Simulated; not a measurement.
# GaN: levels at named points

Aim: the gap, band edges and levels at named points of GaN.

Method: DFT PBEsol, scalar-relativistic, plane waves, PAW, in the unnamed code.

That is the level of the relaxation; later steps name their own.

1 further run of the same task is left out (set aside as unsound or not needed).

**Experimental background.**

From a printed reference work, textbook, for a bulk crystal of GaN at 0 K: band gap 3.299 eV (direct).

The runs below are set against these values where they give the same quantity.

**1. The structure to begin with**

It takes space group F-43m (No. 216, cubic). Conventional cell: a = 4.498 Å, b = 4.498 Å, c = 4.498 Å, α = 90.00°, β = 90.00°, γ = 90.00°. Ga (site symmetry -43m) is surrounded by 4 N at 1.95 Å. Around N (site symmetry -43m) lie 4 Ga at 1.95 Å.

Coordinates:

```
Ga N
1.0
     0.00000    2.24912    2.24912
     2.24912    0.00000    2.24912
     2.24912    2.24912    0.00000
Ga N
1 1
Direct
  0.00000 0.00000 0.00000
  0.25000 0.25000 0.25000
```

This cell was relaxed beforehand with the same method: volume 11.38 Å³/atom, gap on the mesh 1.70 eV.

**2. Band edges over the whole zone**

input.yaml

```yaml
crystal:
  lattice:
    - [0.0, 2.2491150714, 2.2491150714]
    - [2.2491150714, 0.0, 2.2491150714]
    - [2.2491150714, 2.2491150714, 0.0]
  atoms:
    - { symbol: Ga, position: [0.0, 0.0, 0.0] }
    - { symbol: "N", position: [0.25, 0.25, 0.25] }
basis:
  ecutwfc: 420
kpoints:
  mp_grid: { grid: [10, 10, 10] }
  band_path: { path: [VBM, CBM], npoints: 2 }
hamiltonian:
  xc: pbesol
scf:
  occupations: { method: gaussian, width: 0.02 }
output:
  forces: true
  stress: true
  eigenvalues: true
```

The run is started by

```
$ dft run input.yaml --threads 2 --pin off --max-ram 5120MiB --backend cpu --events-out ev --progress --plain --runs-dir out
```

The log of the run, cut to the lines that bear on the results:

```text
Warning: RAYON_NUM_THREADS=2 ignored (pool sized by the plan → 2); use --threads N
[...]
Pseudopotentials: kind: paw
Pseudopotential: Ga, paw, valence charge 13, recommended cutoff 420 eV (normal), Ga.paw
Pseudopotential: N, paw, valence charge 5, recommended cutoff 420 eV (normal), N.paw
Functional definition: PBEsol
[...]
Crystal: 2 atoms, lattice volume = 22.754 Å³
Basis set: ecut = 420 eV, 459 PW (Γ), exchange–correlation on 48×48×48 points (8 copies of the dense FFT grid, shifted against one another)
Bands: 13, of which v1, the nominal top of the filled ones, is band 9 counted from 1 (8 counted from 0)
Symmetry: 24 space group operations
Space group: F-43m (ITA 216), of the structure as read, at distance tolerance 2.8e-5 Å
k-points: 47 of 1000 (time reversal used)
[...]
SCF iter   1: F=—  HF=-4122.844519 eV  |F-HF|=—  |Δ(HF+E_count)|=         —  Δρ=1.22e-2  dr2=3.33e-2  ethr=1.77e-3  ⟨swp⟩=5.1  Hψ=3289  notcnv=0
[...]
SCF iter   6: F=-4122.835025 eV  HF=-4122.835025 eV  |F-HF|=4.97e-10  |Δ(HF+E_count)|=   1.99e-8  Δρ=3.77e-6  dr2=1.27e-9  ethr=5.56e-10  ⟨swp⟩=4.3  Hψ=2006  notcnv=0
[...]
NSCF: frozen V_eff on 16 k-points
NSCF: frozen V_eff on 16 k-points
NSCF: frozen V_eff on 10 k-points
NSCF: frozen V_eff on 2 k-points
NSCF: frozen V_eff on 2 k-points
NSCF: frozen V_eff on 2 k-points
NSCF: frozen V_eff on 2 k-points
NSCF: frozen V_eff on 2 k-points
NSCF: frozen V_eff on 2 k-points
NSCF: frozen V_eff on 3 k-points
SCF converged after 6 iterations
Free energy (F): -4122.835025 eV
[...]
E sigma→0 (E₀):  -4122.835025 eV
Fermi energy:    10.449670 eV
[...]
--- Forces (eV/Å), atoms counted from 1 ---
  atom   1  Ga     0.00000000    -0.00000000     0.00000000
  atom   2  N     -0.00000000     0.00000000     0.00000000
[...]
--- Stress (GPa, compression-positive) ---
       -0.019926      -0.000000       0.000000
       -0.000000      -0.019926       0.000000
       -0.000000       0.000000      -0.019926
  P = ⅓ Tr σ = -0.0199 GPa (-0.199 kbar)
--- Band table (eV; the first three rows and the last of 47) ---
  k-point 0: bands = ["-6.3768", "-3.8877", "-3.8877", "-3.8877", "-3.5617", "-3.5617", "9.5986", "9.5986", "9.5986", "11.3004", "19.8367", "19.8367", "19.8367"]
[...]
```

Run time: 1.9 s. Hardware: 2 threads of Arm Neoverse V1, shared host; peak memory 0.28 GiB.

**3. The run at PBEsol on the hybrid's mesh**

Edit input.yaml of step 2 so:

```diff
@@ -11,4 +11,12 @@
 kpoints:
-  mp_grid: { grid: [10, 10, 10] }
-  band_path: { path: [VBM, CBM], npoints: 2 }
+  mp_grid: { grid: [6, 6, 6] }
+  band_path:
+    path:
+      - [0.0, 0.0, 0.0]
+      - [-0.5, -0.5, 0.0]
+      - [-0.375, -0.375, 0.25]
+      - [-0.375, 0.0, 0.375]
+      - [0.0, 0.0, 0.5]
+      - [-0.5, -0.25, 0.25]
+    npoints: 1
 hamiltonian:
@@ -17,2 +25,3 @@
   occupations: { method: gaussian, width: 0.02 }
+  n_extra_bands: 4
 output:
```

The run is started by

```
$ dft run input.yaml --threads 2 --pin off --max-ram 5120MiB --backend cpu --events-out ev --progress --plain --runs-dir out
```

The log of the run:

```text
Warning: RAYON_NUM_THREADS=2 ignored (pool sized by the plan → 2); use --threads N
scf.n_extra_bands = 4 over 9 filled bands (N_el = 18.0): the run solves 13 bands
Engine: dft, aarch64-unknown-linux-gnu
[... 4 set-up lines as earlier in the session ...]
  exchange = pbesol_x
  correlation = pbesol_c
Crystal: 2 atoms, lattice volume = 22.754 Å³
Basis set: ecut = 420 eV, 459 PW (Γ), exchange–correlation on 48×48×48 points (8 copies of the dense FFT grid, shifted against one another)
Bands: 13, of which v1, the nominal top of the filled ones, is band 9 counted from 1 (8 counted from 0)
[... 2 set-up lines as earlier in the session ...]
k-points: 16 of 216 (time reversal used)
Non-local potential: Ga, projectors of the file, l = 0: 2, l = 1: 2, l = 2: 3, l = 3: 1
Non-local potential: N, projectors of the file, l = 0: 2, l = 1: 2, l = 2: 1
PAW form: soft (Blöchl's): semilocal exchange-correlation on the pseudo side does not see the compensation charge
PAW frozen core: Ga, regenerated for the run's functional, and the local potential with it (the file was generated under x = pbe(κ = 0.804, μ = 0.2195149727645171), c = pbe(β = 0.06672455060314922))
PAW frozen core: N, regenerated for the run's functional, and the local potential with it (the file was generated under x = pbe(κ = 0.804, μ = 0.2195149727645171), c = pbe(β = 0.06672455060314922))
PAW one-centre angular grid: Ga, 590 points (default); XC on 64 Gauss nodes
PAW one-centre angular grid: N, 110 points (default); XC on 64 Gauss nodes
Initial density: superposition of atomic densities (neutral atoms: chi_scale 0, normalization atom), corrected by the library's trained network
Initial wavefunctions: pseudopotential atomic-orbital guess
Functional: x = pbesol(κ = 0.804, μ = 0.12345679012345678), c = pbesol(β = 0.046)
SCF iter   1: F=—  HF=-4122.839144 eV  |F-HF|=—  |Δ(HF+E_count)|=         —  Δρ=1.19e-2  dr2=3.13e-2  ethr=1.77e-3  ⟨swp⟩=4.9  Hψ=1105  notcnv=0
preconditioner: auto → none  [insulator: Δε(μ)=1.608 eV  Ē_g=18.672 eV  σ=0.020 eV  W_gap=1.00  n_scr=8 (ndim 8)  ℏωp=33.0 eV  f_vac=0.001  D(μ)=0.00/eV (n_scr^D=0)  ε∞_Penn≈4.1]
SCF iter   2: F=—  HF=-4122.831232 eV  |F-HF|=—  |Δ(HF+E_count)|=   7.91e-3  Δρ=3.94e-3  dr2=3.98e-3  ethr=1.74e-4  ⟨swp⟩=2.0  Hψ=397  notcnv=0
SCF iter   3: F=—  HF=-4122.830237 eV  |F-HF|=—  |Δ(HF+E_count)|=   9.94e-4  Δρ=1.00e-3  dr2=9.62e-5  ethr=2.21e-5  ⟨swp⟩=2.5  Hψ=370  notcnv=0
SCF iter   4: F=—  HF=-4122.830155 eV  |F-HF|=—  |Δ(HF+E_count)|=   8.21e-5  Δρ=3.14e-4  dr2=7.41e-6  ethr=5.34e-7  ⟨swp⟩=2.2  Hψ=331  notcnv=0
SCF iter   5: F=—  HF=-4122.830158 eV  |F-HF|=—  |Δ(HF+E_count)|=   2.78e-6  Δρ=2.71e-5  dr2=1.17e-7  ethr=4.12e-8  ⟨swp⟩=2.0  Hψ=328  notcnv=0
SCF iter   6: F=-4122.830158 eV  HF=-4122.830158 eV  |F-HF|=3.52e-10  |Δ(HF+E_count)|=   2.49e-8  Δρ=3.81e-6  dr2=1.29e-9  ethr=5.56e-10  ⟨swp⟩=4.2  Hψ=673  notcnv=0
SCF 1 converged in 6 iterations: F = -4122.830158 eV  dr2 = 1.29e-9
NSCF: frozen V_eff on 6 k-points
SCF converged after 6 iterations
Free energy (F): -4122.830158 eV
Harris-Foulkes:  -4122.830158 eV  (|F-HF|=3.52e-10)
Internal energy: -4122.830158 eV  (E = F + TS)
E sigma→0 (E₀):  -4122.830158 eV
Fermi energy:    10.453645 eV
--- Per-component energies (eV) ---
  E_band       = -6.761565
  E_kinetic    = 246.700727
  E_local      = -1945.408620  (includes V_loc(G=0)·N_el)
  E_nonlocal   = 475.432298
  E_hartree    = 893.685766
  E_xc         = -127.699203
  E_vxc        = -133.871713  (∫ρ·V_xc dr)
  E_paw        = -2075.902039  (= ΣΔE_a)
  E_vpaw       = -436.986158  (= ΣTr[D̂ρ^β])
  E_aug_tail   = 0.000120  (compensation charges beyond the density's cutoff)
  E_ewald      = -1590.530284
  E_core_change = 0.891077  (= ΣΔE_core)
  E_smearing   = -0.000000  (= −TS)
  E_closure    = -0.000000  (closes the sum)
  Σ components = -4122.830158   (vs F -4122.830158, Δ=0.00e0)
--- Forces (eV/Å), atoms counted from 1 ---
  atom   1  Ga     0.00000000    -0.00000000    -0.00000000
  atom   2  N     -0.00000000    -0.00000000     0.00000000
  max |Σ_I F_I| component: 3.70e-17 eV/Å
--- Stress (GPa, compression-positive) ---
       -0.058387       0.000000      -0.000000
        0.000000      -0.058387       0.000000
       -0.000000       0.000000      -0.058387
  P = ⅓ Tr σ = -0.0584 GPa (-0.584 kbar)
--- Band table (eV; the first three rows and the last of 16) ---
  k-point 0: bands = ["-6.3732", "-3.8876", "-3.8876", "-3.8876", "-3.5618", "-3.5618", "9.6038", "9.6038", "9.6038", "11.3032", "19.8372", "19.8372", "19.8372"]
  k-point 1: bands = ["-6.0826", "-3.8531", "-3.8531", "-3.7611", "-3.5634", "-3.5634", "7.2957", "9.3274", "9.3274", "12.9130", "18.7861", "20.1976", "20.1976"]
  k-point 2: bands = ["-5.6013", "-3.8074", "-3.8074", "-3.5408", "-3.5408", "-3.0866", "4.1763", "8.8381", "8.8381", "14.0273", "18.1687", "20.1592", "20.1592"]
  k-point 15: bands = ["-5.2743", "-3.7581", "-3.6801", "-3.5702", "-3.5218", "-1.6173", "3.6976", "6.0932", "6.1032", "14.7954", "17.4963", "20.7781", "20.9051"]
```

Run time: 0.87 s. Hardware: 2 threads of Arm Neoverse V1, shared host; peak memory 0.26 GiB.

Levels at named points, in eV from the top of the last band filled by count:

```
point  band 7  band 8  band 9  band 10  band 11  band 12
    Γ    0.00    0.00    0.00     1.70    10.23    10.23
    X   -6.21   -2.75   -2.75     3.22     6.59    11.60
    U   -5.94   -4.35   -2.21     4.88     7.84    10.97
    K   -5.94   -4.35   -2.21     4.88     7.84    10.97
    L   -7.15   -0.98   -0.98     4.59     8.65    10.28
    W   -5.77   -3.77   -3.73     6.12     8.41    10.21
```

**4. Levels with HSE06**

Edit input.yaml of step 3 so:

```diff
@@ -22,9 +22,7 @@
 hamiltonian:
-  xc: pbesol
+  xc: hse06
 scf:
-  occupations: { method: gaussian, width: 0.02 }
+  occupations: { method: fixed }
   n_extra_bands: 4
 output:
-  forces: true
-  stress: true
   eigenvalues: true
```

The run is started by

```
$ dft run input.yaml --threads 2 --pin off --max-ram 5120MiB --backend cpu --events-out ev --progress --plain --runs-dir out
```

The log of the run:

```text
Warning: RAYON_NUM_THREADS=2 ignored (pool sized by the plan → 2); use --threads N
scf.n_extra_bands = 4 over 9 filled bands (N_el = 18.0): the run solves 13 bands
[... 4 set-up lines as earlier in the session ...]
Functional definition: HSE06
  parameter a = 0.25
  parameter omega = 0.11/bohr
  exchange = pbe_x - a*pbe_x_sr(omega) + a*exact_x_sr(omega)
  correlation = pbe_c
davidson cushion auto → on  (no smearing: the cushion is to keep the highest requested band from converging to the state above it; pin scf.eigensolver.cushion to override)
Crystal: 2 atoms, lattice volume = 22.754 Å³
Basis set: ecut = 420 eV, 459 PW (Γ)
Bands: 13, of which v1, the nominal top of the filled ones, is band 9 counted from 1 (8 counted from 0)
[... 2 set-up lines as earlier in the session ...]
k-points: 16 of 216 (time reversal used)
[... 9 set-up lines as earlier in the session ...]
Functional: x = pbe(κ = 0.804, μ = 0.2195149727645171), c = pbe(β = 0.06672455060314922), warm-up for x = pbe(κ = 0.804, μ = 0.2195149727645171) + 0.25 (exact − pbe) at short range (hse, ω = 0.20786987370883472 Å⁻¹), c = pbe(β = 0.06672455060314922); HSE06 as pw.x's `hse` composes it (authors' and Libxc's form: `xc: wpbeh`)
SCF iter   1: F=—  HF=-4167.892939 eV  |F-HF|=—  |Δ(HF+E_count)|=         —  Δρ=6.64e-4  dr2=2.84e-5  ethr=1.77e-3  ⟨swp⟩=2.0  Hψ=1438  notcnv=0
preconditioner: auto → none  [insulator: Δε(μ)=1.752 eV  Ē_g=18.806 eV  n_scr=8 (ndim 8)  ℏωp=33.0 eV  f_vac=0.001]
SCF iter   2: F=-4167.893094 eV  HF=-4167.893056 eV  |F-HF|=3.81e-5  |Δ(HF+E_count)|=   1.17e-4  Δρ=3.70e-4  dr2=1.25e-5  ethr=1.58e-7  ⟨swp⟩=4.6  Hψ=890  notcnv=0
SCF 1 stopped early in 2 iterations: F = -4167.893094 eV  dr2 = 1.25e-5
Initial density: handed on by an earlier stage of this run
Initial wavefunctions: those handed on with the density
Functional: x = pbe(κ = 0.804, μ = 0.2195149727645171) + 0.25 (exact − pbe) at short range (hse, ω = 0.20786987370883472 Å⁻¹), c = pbe(β = 0.06672455060314922); HSE06 as pw.x's `hse` composes it (authors' and Libxc's form: `xc: wpbeh`)
Exchange kernel: α = 0.2500, screened, ω = 0.2079 Å⁻¹, Wigner–Seitz truncation, v(0) = 1042.2891 eV·Å³, q-mesh 6×6×6, nearest image of the exchange supercell L = 19.08 Å, pair-density grid 15×15×15, without the augmentation charges, whose exchange is taken in its separable form by FFT convolution over the k-point mesh (sized by the pseudopotential files, 18×18×18 at the most), smooth part of the exact exchange by density-matrix convolution
Frozen-core exchange: fock
SCF iter   1: F=—  HF=-4168.395167 eV  |F-HF|=—  |Δ(HF+E_count)|=         —  Δρ=1.76e-2  dr2=2.80e-2  ethr=6.95e-7  ⟨swp⟩=5.9  Hψ=1125  notcnv=0
preconditioner: auto → none  [insulator: Δε(μ)=2.956 eV  Ē_g=22.014 eV  n_scr=8 (ndim 8)  ℏωp=33.0 eV  f_vac=0.001]
SCF iter   2: F=—  HF=-4168.381546 eV  |F-HF|=—  |Δ(HF+E_count)|=   1.36e-2  Δρ=4.27e-3  dr2=2.94e-3  ethr=6.95e-7  ⟨swp⟩=4.0  Hψ=896  notcnv=0
SCF iter   3: F=—  HF=-4168.389266 eV  |F-HF|=—  |Δ(HF+E_count)|=   7.72e-3  Δρ=4.32e-3  dr2=1.58e-3  ethr=6.95e-7  ⟨swp⟩=4.0  Hψ=890  notcnv=0
SCF iter   4: F=—  HF=-4168.389027 eV  |F-HF|=—  |Δ(HF+E_count)|=   2.39e-4  Δρ=1.48e-3  dr2=1.72e-4  ethr=6.95e-7  ⟨swp⟩=3.4  Hψ=693  notcnv=0
SCF iter   5: F=—  HF=-4168.389167 eV  |F-HF|=—  |Δ(HF+E_count)|=   1.40e-4  Δρ=4.85e-4  dr2=3.52e-5  ethr=6.95e-7  ⟨swp⟩=3.0  Hψ=524  notcnv=0
SCF iter   6: F=-4168.389151 eV  HF=-4168.389157 eV  |F-HF|=6.32e-6  |Δ(HF+E_count)|=   1.01e-5  Δρ=1.71e-4  dr2=8.54e-6  ethr=1.89e-7  ⟨swp⟩=3.0  Hψ=660  notcnv=0
SCF 2 stopped early in 6 iterations: F = -4168.389151 eV  dr2 = 8.54e-6
hybrid outer 1: dexx = +8.653e-3 eV, tail = 4.16e-5 eV
Exchange kernel: α = 0.2500, screened, ω = 0.2079 Å⁻¹, Wigner–Seitz truncation, v(0) = 1042.2891 eV·Å³, q-mesh 6×6×6, nearest image of the exchange supercell L = 19.08 Å, pair-density grid 15×15×15, without the augmentation charges, whose exchange is taken in its separable form by FFT convolution over the k-point mesh (sized by the pseudopotential files, 18×18×18 at the most), smooth part of the exact exchange by density-matrix convolution
Frozen-core exchange: fock
SCF iter   1: F=—  HF=-4168.388894 eV  |F-HF|=—  |Δ(HF+E_count)|=         —  Δρ=6.78e-5  dr2=1.41e-6  ethr=1.16e-6  ⟨swp⟩=2.8  Hψ=515  notcnv=0
preconditioner: auto → none  [insulator: Δε(μ)=3.003 eV  Ē_g=21.844 eV  n_scr=8 (ndim 8)  ℏωp=33.0 eV  f_vac=0.002]
iter 2 solved again at ethr=1.54e-10 eV; its pass at ethr=5.61e-9 eV (dr2=2.77e-8 eV) is discarded
SCF iter   2: F=—  HF=-4168.388894 eV  |F-HF|=—  |Δ(HF+E_count)|=   4.15e-7  Δρ=1.75e-5  dr2=1.00e-7  ethr=1.54e-10  ⟨swp⟩=2.2  Hψ=1264  notcnv=0
SCF iter   3: F=—  HF=-4168.388895 eV  |F-HF|=—  |Δ(HF+E_count)|=   5.62e-7  Δρ=2.31e-5  dr2=1.06e-7  ethr=1.54e-10  ⟨swp⟩=4.0  Hψ=743  notcnv=0
SCF iter   4: F=-4168.388895 eV  HF=-4168.388895 eV  |F-HF|=3.09e-11  |Δ(HF+E_count)|=   3.32e-8  Δρ=1.56e-6  dr2=4.71e-10  ethr=1.54e-10  ⟨swp⟩=3.0  Hψ=611  notcnv=0
SCF 3 converged in 4 iterations: F = -4168.388895 eV  dr2 = 4.71e-10
hybrid outer 2: dexx = +5.469e-7 eV, tail = 1.41e-8 eV, Δε = 4.74e-3 eV (about 1.12e-4 eV left of the loop's levels)
NSCF: frozen V_eff on 6 k-points
hybrid SCF converged: 2 outer / 10 inner (+2 warm-up), last move |dexx| = 5.47e-7 eV, tail = 1.41e-8 eV
Stability not checked: this state was not tested for a lower state beside it, because the functional holds exact exchange (a hybrid, or Hartree-Fock), whose exchange loop this test does not read (fock_operator; see scf.lower_state_search)
Free energy (F): -4168.388895 eV
Frozen-core exchange: fock
Harris-Foulkes:  -4168.388895 eV  (|F-HF|=3.09e-11)
Internal energy: -4168.388895 eV  (E = F + TS)
E sigma→0 (E₀):  -4168.388895 eV
Fermi energy:    8.908270 eV
--- Per-component energies (eV) ---
  E_band       = -45.306942
  E_kinetic    = 246.847543
  E_local      = -1948.799653  (includes V_loc(G=0)·N_el)
  E_nonlocal   = 474.756348
  E_hartree    = 900.558993
  E_xc         = -103.617184
  E_vxc        = -107.211042  (∫ρ·V_xc dr)
  E_exx        = -62.009908  (= α·E_x^exact, valence–valence)
  E_paw        = -2085.684973  (= ΣΔE_a)
  E_vpaw       = -387.999149  (= ΣTr[D̂ρ^β])
  E_aug_tail   = 0.000125  (compensation charges beyond the density's cutoff)
  E_ewald      = -1590.530284
  E_core_change = 0.090099  (= ΣΔE_core)
  E_smearing   = -0.000000  (= −TS)
  E_closure    = -0.000000  (closes the sum)
  Σ components = -4168.388895   (vs F -4168.388895, Δ=0.00e0)
--- Band table (eV; the first three rows and the last of 16) ---
  k-point 0: bands = ["-8.5744", "-6.7818", "-6.7818", "-6.7818", "-6.4632", "-6.4632", "8.9083", "8.9083", "8.9083", "11.9117", "20.8690", "20.8690", "20.8690"]
  k-point 1: bands = ["-8.3358", "-6.7495", "-6.7495", "-6.5758", "-6.4648", "-6.4648", "6.5150", "8.6155", "8.6155", "13.5710", "19.8178", "21.2608", "21.2608"]
  k-point 2: bands = ["-8.0578", "-6.7047", "-6.7047", "-6.4465", "-6.4465", "-5.6508", "3.1216", "8.0952", "8.0952", "14.8430", "19.2336", "21.1685", "21.1685"]
  k-point 15: bands = ["-7.9181", "-6.6336", "-6.5906", "-6.4856", "-6.4279", "-3.9944", "2.6800", "5.1728", "5.2431", "15.4390", "18.6067", "21.9177", "22.0671"]
```

Run time: 22 s. Hardware: 2 threads of Arm Neoverse V1, shared host; peak memory 0.76 GiB.

Levels at named points, in eV from the top of the last band filled by count:

```
point  band 7  band 8  band 9  band 10  band 11  band 12
    Γ    0.00    0.00    0.00     3.00    11.96    11.96
    X   -6.59   -2.92   -2.92     4.45     8.19    13.61
    U   -6.26   -4.60   -2.35     6.23     9.64    12.87
    K   -6.26   -4.60   -2.35     6.23     9.64    12.87
    L   -7.58   -1.05   -1.05     6.12    10.44    11.93
    W   -6.06   -4.04   -3.88     7.53    10.36    11.96
```

**5. The ladder**

```
                      level  k mesh  gap (eV)  least direct gap (eV)  top at  bottom at  CPU time (s)
PBEsol on the hybrid's mesh   6×6×6      1.70                   1.70       Γ          Γ           1.5
                      HSE06   6×6×6      3.00                   3.00       Γ          Γ            41
```

Gaps are by band count over the mesh and the named points; a gap of 0 means that the bands overlap or touch.

**6. Summary of results**

| quantity | value |
| --- | --- |
| gap, HSE06 | 3.00 eV, direct |

**Reading.** At HSE06 the gap is 3.00 eV, from Γ to Γ. Against the measured gap of GaN, 3.299 eV (direct; 0 K; a printed reference work, textbook), the calculated 3.00 eV is off by -0.30 eV. That is HSE06, the nearest rung, at the geometry relaxed with PBEsol, without temperature or excitons.
